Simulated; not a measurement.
## TiAs2: from a trial structure to a relaxed crystal

These are results of DFT PBE, scalar-relativistic, plane waves, PAW, not measurements. Cutoff 420 eV, Γ-centred k mesh, Gaussian smearing, no spin polarisation in the final step.

The start puts TiAs2 on the marcasite structure type (Pnnm, No. 58), with Ti in place of Fe, As in place of S, at a guessed volume.

```
Ti As
1.0
     4.79445    0.00000    0.00000
     0.00000    5.85159    0.00000
     0.00000    0.00000    3.65295
Ti As
2 4
Direct
  0.00000 0.00000 0.00000
  0.50000 0.50000 0.50000
  0.20040 0.37870 0.00000
  0.79960 0.62130 0.00000
  0.70040 0.12130 0.50000
  0.29960 0.87870 0.50000
```

Cell and atoms relax at zero pressure; the relaxation can't lower the symmetry of the start. After a coarse first stage the cell is made exact in the group found at 0.06 Å.

The zero of energy is the elements' standard structures at the same level; no fitted shifts are applied.

(1) Which crystal results?

(2) What are its volume, energy, density and gap?

## Answers

(1) It keeps Pnnm (No. 58). The result has the marcasite structure. Conventional cell: a = 5.468 Å, b = 6.538 Å, c = 3.441 Å. Ti has 6 As at 2.61–2.65 Å; around As lie 1 As at 2.47 Å and 3 Ti at 2.61–2.65 Å.

```cif
data_structure
_symmetry_space_group_name_H-M 'Pnnm'
_symmetry_Int_Tables_number 58
_cell_length_a 5.4680
_cell_length_b 6.5383
_cell_length_c 3.4407
_cell_angle_alpha 90.000
_cell_angle_beta 90.000
_cell_angle_gamma 90.000
_cell_volume 123.01
loop_
_atom_site_label
_atom_site_type_symbol
_atom_site_symmetry_multiplicity
_atom_site_Wyckoff_symbol
_atom_site_fract_x
_atom_site_fract_y
_atom_site_fract_z
_atom_site_occupancy
Ti1 Ti 2 a 0.00000 0.00000 0.00000 1
As1 As 4 g 0.17285 0.37822 0.00000 1
```

(2) The volume per atom is 20.50 Å³. The density is 5.34 g/cm³. The energy over the elements is -0.34 eV/atom. The gap on the 8×6×12 mesh is 0 eV (a metal).

The final run used a 8×6×12 mesh on its 6-atom cell and 0.10 eV smearing. For metals, differences of a few meV/atom aren't resolved. A structure relaxed within its symmetry needn't be a true minimum.

Cost: 3 runs of about 5.7 core-minutes in all, on Arm Neoverse V1 (shared hosts).